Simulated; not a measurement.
## armchair BAs nanoribbon (N = 8, H edges): bands under strain

Aim: is the armchair BAs nanoribbon (N = 8, H edges) a metal or a semiconductor?

Method: DFT PBE, plane waves, PAW; relaxation of a wire's period, in the first sound run; inputs show where later runs differ.

### Step 1. Starting point

The cell holds 20 atoms: 8 B, 8 As and 4 H. Cell: a = 21.480 Å, b = 7.000 Å, c = 5.880 Å, α = 90.0°, β = 90.0°, γ = 90.0°. Vacuum lies along a and b. The structure's axis is c.

### Step 2. The relaxed wire

Band widths follow the bond lengths, so the wire is relaxed first. The atoms and the third cell vector are free; the box across stays fixed as vacuum. A Fermi-Dirac smearing is set since the result may be a metal. The pressure printed is a third of the stress's trace over the whole box, vacuum included; only the stress along the axis is relaxed.

The input, input.yaml:

```yaml
crystal:
  lattice:
    - [21.48, 0.0, 0.0]
    - [0.0, 7.0, 0.0]
    - [0.0, 0.0, 5.88]
  atoms:
    - { symbol: B, position: [0.223418906, 0.5, 0.0] }
    - { symbol: B, position: [0.381464511, 0.5, 0.0] }
    - { symbol: B, position: [0.539510115, 0.5, 0.0] }
    - { symbol: B, position: [0.697555719, 0.5, 0.0] }
    - { symbol: As, position: [0.223418906, 0.5, 0.333333333] }
    - { symbol: As, position: [0.381464511, 0.5, 0.333333333] }
    - { symbol: As, position: [0.539510115, 0.5, 0.333333333] }
    - { symbol: As, position: [0.697555719, 0.5, 0.333333333] }
    - { symbol: H, position: [0.822943941, 0.5, 0.402210884] }
    - { symbol: H, position: [0.162942272, 0.5, 0.460884354] }
    - { symbol: B, position: [0.302441708, 0.5, 0.5] }
    - { symbol: B, position: [0.460487313, 0.5, 0.5] }
    - { symbol: B, position: [0.618532917, 0.5, 0.5] }
    - { symbol: B, position: [0.776578522, 0.5, 0.5] }
    - { symbol: As, position: [0.302441708, 0.5, 0.833333333] }
    - { symbol: As, position: [0.460487313, 0.5, 0.833333333] }
    - { symbol: As, position: [0.618532917, 0.5, 0.833333333] }
    - { symbol: As, position: [0.776578522, 0.5, 0.833333333] }
    - { symbol: H, position: [0.177053487, 0.5, 0.902210884] }
    - { symbol: H, position: [0.837055156, 0.5, 0.960884354] }
kpoints:
  mp_grid: { grid: [1, 1, 14] }
scf:
  occupations: { method: fermi_dirac, width: 0.05 }
hamiltonian:
  xc: pbe
relax:
  cell: { fix: [a, b, alpha, beta, gamma] }
  max_steps: 45
  f_tol: 0.03
```

Command:

```bash
$ dft run input.yaml --threads 4 --pin off --max-ram 16384MiB --backend cpu --events-out ev --progress --plain --runs-dir out
```

Numbers of over 12 decimals in the logs are rounded to 6 here.

Log:

```text
Engine: dft, aarch64-unknown-linux-gnu
Pseudopotentials: kind: paw
Pseudopotential: B, paw, valence charge 3, recommended cutoff 420 eV (normal), B.paw
Pseudopotential: As, paw, valence charge 15, recommended cutoff 420 eV (normal), As.paw
Pseudopotential: H, paw, valence charge 1, recommended cutoff 420 eV (normal), H.paw
Functional definition: PBE
  parameter kappa = 0.804
  parameter beta = 0.066725
  exchange = pbe_x(kappa = kappa, mu = beta*pi^2/3)
  correlation = pbe_c(beta = beta)
Crystal: 20 atoms, lattice volume = 884.117 Å³
Basis set: ecut = 420 eV, 17263 PW (Γ), exchange–correlation on 288×96×80 points (8 copies of the dense FFT grid, shifted against one another)
Bands: 94, of which v1, the nominal top of the filled ones, is band 74 counted from 1 (73 counted from 0)
Symmetry: 4 space group operations
Space group: Pmc21 (ITA 26), of the structure as read, at distance tolerance 9.6e-5 Å
k-points: 8 of 14 (time reversal used)
Non-local potential: B, projectors of the file, l = 0: 2, l = 1: 2, l = 2: 1
Non-local potential: As, projectors of the file, l = 0: 2, l = 1: 2, l = 2: 3, l = 3: 1
Non-local potential: H, projectors of the file, l = 0: 2, l = 1: 1
PAW form: soft (Blöchl's): semilocal exchange-correlation on the pseudo side does not see the compensation charge
PAW one-centre angular grid: B, 110 points (default); XC on 64 Gauss nodes
PAW one-centre angular grid: As, 590 points (default); XC on 64 Gauss nodes
PAW one-centre angular grid: H, 110 points (default); XC on 64 Gauss nodes
Initial density: superposition of atomic densities (neutral atoms: chi_scale 0, normalization atom), corrected by the library's trained network
Initial wavefunctions: pseudopotential atomic-orbital guess
Functional: x = pbe(κ = 0.804, μ = 0.219515), c = pbe(β = 0.066725)
SCF iter   1: F=—  HF=-40153.056268 eV  |F-HF|=—  |Δ(HF+E_count)|=         —  Δρ=1.72e-3  dr2=6.20e-2  ethr=1.77e-3  ⟨swp⟩=6.1  Hψ=2965  notcnv=0  defer=29
preconditioner: auto → Resta (q_TF=auto, 2.025 Å⁻¹)  ε∞=2.2  [insulator: Δε(μ)=0.895 eV  Ē_g=9.480 eV  σ=0.050 eV  W_gap=1.00  n_scr=118 (ndim 8)  ℏωp=10.3 eV  f_vac=0.595  D(μ)=0.00/eV (n_scr^D=0)  ε∞_Penn≈2.2  vacuum switching on, ρ_ref=6.5e-3 e/Å³]
SCF iter   2: F=—  HF=-40153.078854 eV  |F-HF|=—  |Δ(HF+E_count)|=   2.26e-2  Δρ=8.87e-4  dr2=2.36e-2  ethr=4.19e-5  ⟨swp⟩=3.0  Hψ=1131  notcnv=0  defer=92
SCF iter   3: F=—  HF=-40153.082886 eV  |F-HF|=—  |Δ(HF+E_count)|=   4.03e-3  Δρ=5.24e-4  dr2=1.03e-2  ethr=1.59e-5  ⟨swp⟩=2.2  Hψ=879  notcnv=0  defer=92
SCF iter   4: F=—  HF=-40153.083810 eV  |F-HF|=—  |Δ(HF+E_count)|=   9.24e-4  Δρ=1.83e-4  dr2=6.07e-4  ethr=6.96e-6  ⟨swp⟩=2.0  Hψ=845  notcnv=0  defer=92
SCF iter   5: F=—  HF=-40153.084401 eV  |F-HF|=—  |Δ(HF+E_count)|=   5.92e-4  Δρ=5.94e-5  dr2=4.72e-5  ethr=4.10e-7  ⟨swp⟩=2.2  Hψ=907  notcnv=0  defer=92
SCF iter   6: F=—  HF=-40153.084463 eV  |F-HF|=—  |Δ(HF+E_count)|=   6.22e-5  Δρ=2.47e-5  dr2=6.57e-6  ethr=3.19e-8  ⟨swp⟩=2.0  Hψ=979  notcnv=0  defer=92
SCF iter   7: F=—  HF=-40153.084498 eV  |F-HF|=—  |Δ(HF+E_count)|=   3.50e-5  Δρ=7.61e-6  dr2=5.99e-7  ethr=4.44e-9  ⟨swp⟩=2.0  Hψ=932  notcnv=0  defer=92
SCF iter   8: F=-40153.084501 eV  HF=-40153.084501 eV  |F-HF|=4.12e-9  |Δ(HF+E_count)|=   2.61e-6  Δρ=2.44e-6  dr2=7.72e-8  ethr=6.76e-11  ⟨swp⟩=5.0  Hψ=2398  notcnv=0
SCF 1 converged in 8 iterations: F = -40153.084501 eV  dr2 = 7.72e-8
  greatest PAW one-centre occupation: 0.999 electrons in one spin orbital (limit 2), on the As atom at site 16 (counted from 0), in its partial waves of l = 2
relax step   1: F+E_penalty+E_count = -40153.08450110 eV  Δ(F+E_penalty+E_count) = +0.000e0 eV  max|allowed force component| = 1.085e0 eV/Å  Δτ_max = 0.0000 Å  P = -0.212 GPa  Ω = 884.117 Å³  fix = [a, b, alpha, beta, gamma]  reactions: a -0.427, b +0.400 GPa  (8 SCF iters, dr2 threshold 1.00e-7 eV, accepted)
Crystal: 20 atoms, lattice volume = 885.690 Å³
Basis set: ecut = 420 eV, 17279 PW (Γ), exchange–correlation on 288×96×80 points (8 copies of the dense FFT grid, shifted against one another)
Initial density: handed on by an earlier stage of this run
Initial wavefunctions: those handed on with the density
iter 1 solved again at ethr=7.28e-5 eV; its pass at ethr=3.10e-3 eV (dr2=1.08e-1 eV) is discarded
SCF iter   1: F=—  HF=-40153.256685 eV  |F-HF|=—  |Δ(HF+E_count)|=         —  Δρ=4.73e-3  dr2=1.11e-1  ethr=7.28e-5  ⟨swp⟩=4.0  Hψ=3305  notcnv=0
preconditioner: auto → Resta (q_TF=auto, 2.025 Å⁻¹)  ε∞=2.2  [insulator: Δε(μ)=0.842 eV  Ē_g=9.557 eV  σ=0.050 eV  W_gap=1.00  n_scr=118 (ndim 8)  ℏωp=10.3 eV  f_vac=0.591  D(μ)=0.00/eV (n_scr^D=0)  ε∞_Penn≈2.2  vacuum switching on, ρ_ref=6.6e-3 e/Å³]
SCF iter   2: F=—  HF=-40153.240738 eV  |F-HF|=—  |Δ(HF+E_count)|=   1.59e-2  Δρ=2.37e-3  dr2=2.63e-2  ethr=7.28e-5  ⟨swp⟩=2.1  Hψ=870  notcnv=0
SCF iter   3: F=—  HF=-40153.239267 eV  |F-HF|=—  |Δ(HF+E_count)|=   1.47e-3  Δρ=4.78e-4  dr2=5.22e-3  ethr=1.78e-5  ⟨swp⟩=2.0  Hψ=1148  notcnv=0
SCF iter   4: F=—  HF=-40153.238173 eV  |F-HF|=—  |Δ(HF+E_count)|=   1.09e-3  Δρ=1.21e-4  dr2=1.11e-4  ethr=3.53e-6  ⟨swp⟩=2.0  Hψ=969  notcnv=0
SCF iter   5: F=—  HF=-40153.238231 eV  |F-HF|=—  |Δ(HF+E_count)|=   5.79e-5  Δρ=3.71e-5  dr2=3.61e-5  ethr=7.47e-8  ⟨swp⟩=2.0  Hψ=1022  notcnv=0
SCF iter   6: F=—  HF=-40153.238225 eV  |F-HF|=—  |Δ(HF+E_count)|=   5.19e-6  Δρ=1.46e-5  dr2=7.96e-6  ethr=2.44e-8  ⟨swp⟩=2.0  Hψ=939  notcnv=0
SCF iter   7: F=-40153.238224 eV  HF=-40153.238225 eV  |F-HF|=2.87e-7  |Δ(HF+E_count)|=   9.60e-7  Δρ=6.95e-6  dr2=8.03e-7  ethr=1.35e-9  ⟨swp⟩=5.0  Hψ=2228  notcnv=0
SCF 2 converged in 7 iterations: F = -40153.238224 eV  dr2 = 8.03e-7
  greatest PAW one-centre occupation: 0.999 electrons in one spin orbital (limit 2), on the As atom at site 17 (counted from 0), in its partial waves of l = 2
relax step   2: F+E_penalty+E_count = -40153.23822421 eV  Δ(F+E_penalty+E_count) = -1.537e-1 eV  max|allowed force component| = 4.815e-1 eV/Å  Δτ_max = 0.1201 Å  P = +0.013 GPa  Ω = 885.690 Å³  energy of the carried Pulay correction = -3.375e-4 eV  fix = [a, b, alpha, beta, gamma]  reactions: a +0.029, b +0.393 GPa  (7 SCF iters, dr2 threshold 2.00e-6 eV, accepted)
Crystal: 20 atoms, lattice volume = 883.248 Å³
Basis set: ecut = 420 eV, 17231 PW (Γ), exchange–correlation on 288×96×80 points (8 copies of the dense FFT grid, shifted against one another)
iter 1 solved again at ethr=8.29e-6 eV; its pass at ethr=3.10e-3 eV (dr2=1.23e-2 eV) is discarded
SCF iter   1: F=—  HF=-40153.264078 eV  |F-HF|=—  |Δ(HF+E_count)|=         —  Δρ=1.42e-3  dr2=1.36e-2  ethr=8.29e-6  ⟨swp⟩=3.4  Hψ=2800  notcnv=0
preconditioner: auto → Resta (q_TF=auto, 2.026 Å⁻¹)  ε∞=2.2  [insulator: Δε(μ)=0.849 eV  Ē_g=9.567 eV  σ=0.050 eV  W_gap=1.00  n_scr=118 (ndim 8)  ℏωp=10.3 eV  f_vac=0.589  D(μ)=0.00/eV (n_scr^D=0)  ε∞_Penn≈2.2  vacuum switching on, ρ_ref=6.6e-3 e/Å³]
SCF iter   2: F=—  HF=-40153.261099 eV  |F-HF|=—  |Δ(HF+E_count)|=   2.98e-3  Δρ=6.79e-4  dr2=2.25e-3  ethr=8.29e-6  ⟨swp⟩=2.0  Hψ=953  notcnv=0
SCF iter   3: F=—  HF=-40153.260836 eV  |F-HF|=—  |Δ(HF+E_count)|=   2.63e-4  Δρ=1.68e-4  dr2=5.13e-4  ethr=1.52e-6  ⟨swp⟩=2.0  Hψ=959  notcnv=0
SCF iter   4: F=—  HF=-40153.260822 eV  |F-HF|=—  |Δ(HF+E_count)|=   1.39e-5  Δρ=7.13e-5  dr2=2.41e-4  ethr=3.47e-7  ⟨swp⟩=2.0  Hψ=920  notcnv=0
SCF iter   5: F=—  HF=-40153.260789 eV  |F-HF|=—  |Δ(HF+E_count)|=   3.28e-5  Δρ=2.70e-5  dr2=5.06e-6  ethr=1.63e-7  ⟨swp⟩=2.0  Hψ=785  notcnv=0
SCF iter   6: F=-40153.260790 eV  HF=-40153.260790 eV  |F-HF|=6.59e-8  |Δ(HF+E_count)|=   6.33e-7  Δρ=8.40e-6  dr2=6.23e-7  ethr=1.35e-9  ⟨swp⟩=5.0  Hψ=2300  notcnv=0
SCF 3 converged in 6 iterations: F = -40153.260790 eV  dr2 = 6.23e-7
  greatest PAW one-centre occupation: 0.999 electrons in one spin orbital (limit 2), on the As atom at site 4 (counted from 0), in its partial waves of l = 2
relax step   3: F+E_penalty+E_count = -40153.26078979 eV  Δ(F+E_penalty+E_count) = -2.257e-2 eV  max|allowed force component| = 1.059e-1 eV/Å  Δτ_max = 0.0249 Å  P = +0.108 GPa  Ω = 883.248 Å³  energy of the carried Pulay correction = +1.866e-4 eV  fix = [a, b, alpha, beta, gamma]  reactions: a -0.027, b +0.393 GPa  (6 SCF iters, dr2 threshold 2.00e-6 eV, accepted)
[...]
relax step   4: F+E_penalty+E_count = -40153.26176088 eV  Δ(F+E_penalty+E_count) = -9.711e-4 eV  max|allowed force component| = 4.359e-3 eV/Å  Δτ_max = 0.0051 Å  P = +0.130 GPa  Ω = 883.187 Å³  energy of the carried Pulay correction = +1.998e-4 eV  fix = [a, b, alpha, beta, gamma]  reactions: a -0.003, b +0.392 GPa  (5 SCF iters, dr2 threshold 7.01e-7 eV, accepted)
Initial wavefunctions: pseudopotential atomic-orbital guess (no wavefunctions were taken with the density)
iter 1 solved again at ethr=7.36e-8 eV; its pass at ethr=3.10e-3 eV (dr2=1.09e-4 eV) is discarded
SCF iter   1: F=—  HF=-40153.261500 eV  |F-HF|=—  |Δ(HF+E_count)|=         —  Δρ=5.12e-6  dr2=5.14e-7  ethr=7.36e-8  ⟨swp⟩=3.8  Hψ=5086  notcnv=0
preconditioner: auto → Resta (q_TF=auto, 2.026 Å⁻¹)  ε∞=2.2  [insulator: Δε(μ)=0.859 eV  Ē_g=9.567 eV  σ=0.050 eV  W_gap=1.00  n_scr=118 (ndim 8)  ℏωp=10.3 eV  f_vac=0.590  D(μ)=0.00/eV (n_scr^D=0)  ε∞_Penn≈2.2  vacuum switching on, ρ_ref=6.6e-3 e/Å³]
SCF iter   2: F=—  HF=-40153.261532 eV  |F-HF|=—  |Δ(HF+E_count)|=   3.17e-5  Δρ=3.36e-6  dr2=3.95e-7  ethr=3.47e-10  ⟨swp⟩=2.9  Hψ=1411  notcnv=0
SCF iter   3: F=—  HF=-40153.261532 eV  |F-HF|=—  |Δ(HF+E_count)|=   4.21e-8  Δρ=2.14e-6  dr2=3.54e-8  ethr=2.67e-10  ⟨swp⟩=2.0  Hψ=826  notcnv=0
SCF iter   4: F=—  HF=-40153.261532 eV  |F-HF|=—  |Δ(HF+E_count)|=   1.68e-8  Δρ=5.51e-7  dr2=2.74e-9  ethr=2.39e-11  ⟨swp⟩=2.0  Hψ=956  notcnv=0
SCF iter   5: F=-40153.261532 eV  HF=-40153.261532 eV  |F-HF|=1.16e-10  |Δ(HF+E_count)|=   1.04e-9  Δρ=1.32e-7  dr2=1.51e-10  ethr=1.00e-12  ⟨swp⟩=3.0  Hψ=2776  notcnv=0
SCF 5 converged in 5 iterations: F = -40153.261532 eV  dr2 = 1.51e-10
relax step   5: F+E_penalty+E_count = -40153.26153183 eV  Δ(F+E_penalty+E_count) = +2.291e-4 eV  max|allowed force component| = 4.348e-3 eV/Å  Δτ_max = 0.0000 Å  P = +0.130 GPa  Ω = 883.187 Å³  fix = [a, b, alpha, beta, gamma]  reactions: a -0.004, b +0.392 GPa  stress off target by 6.11e-4 GPa on what of the cell is left free  SCF on the basis re-selected at this cell (its energy is not comparable with the rows above)  (5 SCF iters)
basis re-selected at this cell: Δ(F+E_penalty+E_count) = +2.291e-4 eV, ΔP = -0.001 GPa vs the last step (what re-selecting the basis moved, of the pressure what is left beyond the Pulay correction that the steps carried, after the strain that the cell walked since its last selection, with what the two solves' SCF thresholds leave and, on support functions, any second-order correction that the steps lacked; it is no m [...]
SCF converged after 5 iterations
Free energy (F): -40153.261532 eV
Harris-Foulkes:  -40153.261532 eV  (|F-HF|=1.16e-10)
Internal energy: -40153.261500 eV  (E = F + TS)
E sigma→0 (E₀):  -40153.261516 eV
Entropy (-TS):   -0.000032 eV (-0.002 meV/atom)
Fermi energy:    -0.323638 eV
--- Per-component energies (eV) ---
  E_band       = -3354.386459
  E_kinetic    = 1247.816772
  E_local      = -50651.943087  (includes V_loc(G=0)·N_el)
  E_nonlocal   = -5253.785433
  E_hartree    = 25227.653665
  E_xc         = -912.274787
  E_vxc        = -966.315131  (∫ρ·V_xc dr)
  E_paw        = -15323.618341  (= ΣΔE_a)
  E_vpaw       = 1814.537957  (= ΣTr[D̂ρ^β])
  E_aug_tail   = -0.004928  (compensation charges beyond the density's cutoff)
  E_ewald      = 5512.894639
  E_smearing   = -0.000032  (= −TS)
  E_closure    = 0.000000  (closes the sum)
  Σ components = -40153.261532   (vs F -40153.261532, Δ=0.00e0)
--- Forces (eV/Å), atoms counted from 1 ---
  atom   1  B     -0.00106733    -0.00000000     0.00021987
  atom   2  B     -0.00002039    -0.00000000     0.00043491
  atom   3  B     -0.00150933     0.00000000    -0.00096457
  atom   4  B     -0.00279460     0.00000000    -0.00137252
  atom   5  As    -0.00392701    -0.00000000     0.00054486
  atom   6  As    -0.00126813     0.00000000    -0.00011996
  atom   7  As     0.00151394    -0.00000000     0.00014398
  atom   8  As    -0.00037756    -0.00000000     0.00059048
  atom   9  H      0.00011936    -0.00000000     0.00160612
  atom  10  H      0.00434792     0.00000000    -0.00108505
  atom  11  B      0.00279460     0.00000000    -0.00137252
  atom  12  B      0.00150933     0.00000000    -0.00096457
  atom  13  B      0.00002039    -0.00000000     0.00043491
  atom  14  B      0.00106733    -0.00000000     0.00021987
  atom  15  As     0.00037756    -0.00000000     0.00059048
  atom  16  As    -0.00151394    -0.00000000     0.00014398
  atom  17  As     0.00126813     0.00000000    -0.00011996
  atom  18  As     0.00392701    -0.00000000     0.00054486
  atom  19  H     -0.00011936    -0.00000000     0.00160612
  atom  20  H     -0.00434792     0.00000000    -0.00108505
  max |Σ_I F_I| component: 3.76e-6 eV/Å
--- Stress (GPa, compression-positive) ---
       -0.003724      -0.000000      -0.000000
       -0.000000       0.391719      -0.000000
       -0.000000      -0.000000       0.000611
  P = ⅓ Tr σ = 0.1295 GPa (1.295 kbar)
--- Relaxed structure (4 steps of the walk, 4 accepted, 1 SCFs on fresh bases) ---
  F+E_penalty+E_count = -40153.26153183 eV   max|allowed force component| = 4.348e-3 eV/Å   (the final SCF, on the basis selected at the relaxed cell)
  cell:  # Å, volume = 883.1866 Å³
    - [21.48, 0, 0]
    - [0, 7.0, 0]
    - [0, 0, 5.873813]
  atoms:
    - { symbol: B, position: [0.223904, 0.5, -0.000528103] }
    - { symbol: B, position: [0.381671, 0.5, 0.00199259] }
    - { symbol: B, position: [0.539175, 0.5, 0.00288281] }
    - { symbol: B, position: [0.696405, 0.5, 0.00337282] }
    - { symbol: As, position: [0.227871, 0.5, 0.324221] }
    - { symbol: As, position: [0.382076, 0.5, 0.335236] }
    - { symbol: As, position: [0.539400, 0.5, 0.335760] }
    - { symbol: As, position: [0.697139, 0.5, 0.337085] }
    - { symbol: H, position: [0.824853, 0.5, 0.402105] }
    - { symbol: H, position: [0.167646, 0.5, 0.454300] }
    - { symbol: B, position: [0.303595, 0.5, 0.503373] }
    - { symbol: B, position: [0.460825, 0.5, 0.502883] }
    - { symbol: B, position: [0.618329, 0.5, 0.501993] }
    - { symbol: B, position: [0.776096, 0.5, 0.499472] }
    - { symbol: As, position: [0.302861, 0.5, 0.837085] }
    - { symbol: As, position: [0.460600, 0.5, 0.835760] }
    - { symbol: As, position: [0.617924, 0.5, 0.835236] }
    - { symbol: As, position: [0.772129, 0.5, 0.824221] }
    - { symbol: H, position: [0.175147, 0.5, 0.902105] }
    - { symbol: H, position: [0.832354, 0.5, 0.954300] }
```

It took 77 s on 4 threads of Arm Neoverse V1, shared host; peak memory 1.9 GiB.

The steps of the relaxation:

```
step  energy less that of the first step (eV)  largest force component (eV/Å)  pressure (GPa)  volume (Å³)
   1                                   0.0000                          1.0846           -0.21       884.12
   2                                  -0.1537                          0.4815            0.01       885.69
   3                                  -0.1763                          0.1059            0.11       883.25
   4                                  -0.1773                          0.0044            0.13       883.19
  5*                                  -0.1770                          0.0043            0.13       883.19
```

Relaxation steps marked * repeat the geometry before them on a plane-wave basis chosen anew for their cell, so energy and pressure can jump there.

The run keeps the 4 symmetry operations that it works with, so distortions that break them were not tested.

```
cell as run  before  after  change
      c (Å)   5.880  5.874  -0.1 %
```

The atoms that moved most (Å, along periodic axes as changes of fractional coordinates times the final cell, across vacuum about the mean position):

| atom | dx | dy | dz | length |
| --- | --- | --- | --- | --- |
| As18 | -0.096 | 0.000 | -0.054 | 0.110 |
| As5 | 0.096 | 0.000 | -0.054 | 0.110 |
| H20 | -0.101 | 0.000 | -0.039 | 0.108 |
| H10 | 0.101 | 0.000 | -0.039 | 0.108 |
| H19 | -0.041 | 0.000 | -0.001 | 0.041 |
| H9 | 0.041 | 0.000 | -0.001 | 0.041 |
| B11 | 0.025 | 0.000 | 0.020 | 0.032 |
| B4 | -0.025 | 0.000 | 0.020 | 0.032 |

This step gave:

```
cell length along the wire : 5.874 Å
```

The cell's length comes to 5.874 Å with spin left out.

(Continued in part 2 of 3.)

[Logs are printed without paths, hosts, clocks, repeated set-up lines and the standing remarks that a program may print on its own settings, such as how far it seeks lower states.]

[Hosts, paths, dates, database ids (printed as entryN), source tags and the programs' standing remarks are cut or masked in the printed files.]
